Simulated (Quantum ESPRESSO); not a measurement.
A calculation with Quantum ESPRESSO 7.5 of TaP (ASE script, structure typed inline):

The input run.py:

```python
import numpy as np
from ase.calculators.espresso import Espresso, EspressoProfile
from ase import Atoms

atoms = Atoms(['Ta', 'P'],
              cell=[[2.9187, 0.0, 0.0], [-1.45935, 2.52767, 0.0], [0.0, 0.0, 4.95067]],
              scaled_positions=[[0.0, 0.0, 0.5], [0.0, 0.0, 0.0]],
              pbc=True)

input_data = {
    'control': {'calculation': 'scf', 'prefix': 'pwscf', 'outdir': './tmp', 'tprnfor': True, 'tstress': True, 'disk_io': 'nowf'},
    'system': {'ecutwfc': 55.0, 'ecutrho': 440.0, 'nbnd': 15, 'occupations': 'smearing', 'smearing': 'fd', 'degauss': 0.00367493},
    'electrons': {'conv_thr': 4e-10, 'electron_maxstep': 120, 'mixing_beta': 0.5},
}
pseudopotentials = {'P': 'P.pbe-n-rrkjus_psl.1.0.0.UPF', 'Ta': 'Ta_pbe_v1.uspp.F.UPF'}
profile = EspressoProfile(command='pw.x', pseudo_dir='pseudo')
dft = Espresso(profile=profile, input_data=input_data, pseudopotentials=pseudopotentials, kpts=(10, 10, 6), koffset=(0, 0, 0))
atoms.calc = dft

print(f'energy {atoms.get_potential_energy():.8f} eV')
print('forces (eV/A)')
print(np.round(atoms.get_forces(), 6))
print('stress (eV/A^3, Voigt)')
print(np.round(atoms.get_stress(), 8))
print(f'Fermi level {dft.get_fermi_level():.4f} eV')
```

Potentials or basis: SSSP 1.3 efficiency PBE.

Command:

```console
$ OMP_NUM_THREADS=1 python run.py
```

The cell was built by a generator and needn't be a form met in nature.

Write the same calculation in another form: native input, structure typed inline.

As run:

File pw.in:

```
&CONTROL
  calculation = 'scf'
  prefix = 'pwscf'
  outdir = './tmp'
  pseudo_dir = './pseudo'
  tprnfor = .true.
  tstress = .true.
  disk_io = 'nowf'
/
&SYSTEM
  ibrav = 0
  nat = 2
  ntyp = 2
  ecutwfc = 55
  ecutrho = 440
  nbnd = 15
  occupations = 'smearing'
  smearing = 'fd'
  degauss = 0.00367493
/
&ELECTRONS
  conv_thr = 4d-10
  electron_maxstep = 120
  mixing_beta = 0.5
/
ATOMIC_SPECIES
Ta   180.9479 Ta_pbe_v1.uspp.F.UPF
P     30.9738 P.pbe-n-rrkjus_psl.1.0.0.UPF
CELL_PARAMETERS angstrom
   2.9187000000    0.0000000000    0.0000000000
  -1.4593500000    2.5276700000    0.0000000000
   0.0000000000    0.0000000000    4.9506700000
ATOMIC_POSITIONS crystal
Ta     0.0000000000    0.0000000000    0.5000000000
P      0.0000000000    0.0000000000    0.0000000000
K_POINTS automatic
10 10 6 0 0 0
```

Potentials or basis: SSSP 1.3 efficiency PBE.

The run is started by

```console
$ OMP_NUM_THREADS=1 pw.x -in pw.in > pw.out
```

Both were run:

|  | ASE script, structure typed inline | native input, structure typed inline |
| --- | --- | --- |
| Pressure | -0.3 GPa | -0.3 GPa |
| Band gap on the k mesh | none (metal or under the smearing width) | none (metal or under the smearing width) |

Keys that steer only the numerical path or the files written may differ.

Of two timed runs behind this (PBE single point; inputs of 2 atoms), the shorter took 37 s of wall time and the longer 38 s, on one thread of Arm Neoverse V1. The hosts were shared with other jobs, which can slow a run.
